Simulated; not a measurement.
Input

```yaml
crystal:
  lattice:
    - [-1.6365160221, 1.6365160221, 1.6365160221]
    - [1.6365160221, -1.6365160221, 1.6365160221]
    - [1.6365160221, 1.6365160221, -1.6365160221]
  atoms:
    - { symbol: Pt, position: [0.0, 0.0, 0.0] }
hamiltonian:
  xc: blyp
  pseudopotentials:
    kind: paw
    paw:
      Pt: "pseudopotentials/Pt.paw"
basis:
  ecutwfc: 420
  fft_grid_basis: typed
kpoints:
  mp_grid: { grid: [15, 15, 15], shift: [0, 0, 0] }
magnetization:
  spin_polarized: false
scf:
  occupations: { method: fermi_dirac, width: 0.1 }
  lower_state_search: "off"
output:
  stress: true
```

and its output:

```
Engine: dft, x86_64-unknown-linux-gnu
Pseudopotentials: kind: paw
Pseudopotential: Pt, paw, valence charge 18, recommended cutoff 420 eV (normal) 
Functional definition: BLYP
  parameter beta = 0.0042
  parameter a = 0.04918
  parameter b = 0.132
  parameter c = 0.2533
  parameter d = 0.349
  exchange = b88_x(beta = beta)
  correlation = lyp_c(a = a, b = b, c = c, d = d)
Crystal: 1 atoms, lattice volume = 17.532 Å³
Basis set: ecut = 420 eV, 321 PW (Γ), exchange–correlation on 40×40×40 points (8 copies of the dense FFT grid, shifted against one another)
Bands: 13, of which v1, the nominal top of the filled ones, is band 9 counted from 1 (8 counted from 0)
Symmetry: 48 space group operations
Space group: Im-3m (ITA 229), of the structure as read, at distance tolerance 2.6e-5 Å
k-points: 120 of 3375
Non-local potential: Pt, projectors of the file, l = 0: 3, l = 1: 2, l = 2: 2, l = 3: 1
PAW form: soft (Blöchl's): semilocal exchange-correlation on the pseudo side does not see the compensation charge
PAW frozen core: Pt, regenerated for the run's functional, and the local potential with it (the file was generated under x = pbe(κ = 0.804, μ = 0.2195149727645171), c = pbe(β = 0.06672455060314922))
PAW one-centre angular grid: Pt, 590 points (default); XC on 64 Gauss nodes
Initial density: superposition of atomic densities (neutral atoms: chi_scale 0, normalization atom), corrected by the library's trained network
Initial wavefunctions: pseudopotential atomic-orbital guess
Functional: x = b88, c = lyp
SCF iter   1: F=—  HF=-12548.998633 eV  |F-HF|=—  |Δ(HF+E_count)|=         —  Δρ=1.11e-2  dr2=2.48e-2  ethr=1.77e-3  ⟨swp⟩=5.0  Hψ=8400  notcnv=0
SCF iter   2: F=—  HF=-12548.994308 eV  |F-HF|=—  |Δ(HF+E_count)|=   4.33e-3  Δρ=5.46e-3  dr2=5.13e-3  ethr=1.38e-4  ⟨swp⟩=1.0  Hψ=2520  notcnv=0
SCF iter   3: F=—  HF=-12548.993726 eV  |F-HF|=—  |Δ(HF+E_count)|=   5.82e-4  Δρ=1.59e-3  dr2=2.37e-4  ethr=2.85e-5  ⟨swp⟩=2.2  Hψ=1992  notcnv=0
SCF iter   4: F=—  HF=-12548.993834 eV  |F-HF|=—  |Δ(HF+E_count)|=   1.08e-4  Δρ=1.67e-4  dr2=2.68e-6  ethr=1.32e-6  ⟨swp⟩=2.5  Hψ=2259  notcnv=0
SCF iter   5: F=—  HF=-12548.993843 eV  |F-HF|=—  |Δ(HF+E_count)|=   9.14e-6  Δρ=3.23e-5  dr2=1.04e-7  ethr=1.49e-8  ⟨swp⟩=2.3  Hψ=2398  notcnv=0
SCF iter   6: F=-12548.993843 eV  HF=-12548.993843 eV  |F-HF|=4.50e-9  |Δ(HF+E_count)|=   1.31e-7  Δρ=6.37e-6  dr2=3.37e-9  ethr=5.56e-10  ⟨swp⟩=4.0  Hψ=4779  notcnv=0
SCF 1 converged in 6 iterations: F = -12548.993843 eV  dr2 = 3.37e-9
SCF converged after 6 iterations
Free energy (F): -12548.993843 eV
Harris-Foulkes:  -12548.993843 eV  (|F-HF|=4.50e-9)
Internal energy: -12548.959400 eV  (E = F + TS)
E sigma→0 (E₀):  -12548.976621 eV
Entropy (-TS):   -0.034444 eV (-34.444 meV/atom)
Fermi energy:    19.431567 eV
--- Per-component energies (eV) ---
  E_band       = -184.320048
  E_kinetic    = 635.856673
  E_local      = -1662.234625  (includes V_loc(G=0)·N_el)
  E_nonlocal   = 198.817959
  E_hartree    = 612.979780
  E_xc         = -256.941297
  E_vxc        = -295.983917  (∫ρ·V_xc dr)
  E_paw        = -9483.837338  (= ΣΔE_a)
  E_vpaw       = -286.736692  (= ΣTr[D̂ρ^β])
  E_aug_tail   = 0.000183  (compensation charges beyond the density's cutoff)
  E_ewald      = -2593.740198
  E_core_change = 0.139463  (= ΣΔE_core)
  E_smearing   = -0.034444  (= −TS)
  E_closure    = 0.000000  (closes the sum)
  Σ components = -12548.993843   (vs F -12548.993843, Δ=0.00e0)
--- Stress (GPa, compression-positive) ---
       -6.874229       0.000000      -0.000000
        0.000000      -6.874229       0.000000
       -0.000000      -0.000000      -6.874229
  P = ⅓ Tr σ = -6.8742 GPa (-68.742 kbar)
```

Command:

```sh
dft run input.yaml --threads 2 --pin off --max-ram 5120MiB --backend cpu --events-out ev --progress --plain --runs-dir out
```

On 2 threads of AMD EPYC 9R45 96-Core Processor (Zen 5) (shared host) this took about 0.46 s of wall time and 0.66 s of CPU time.
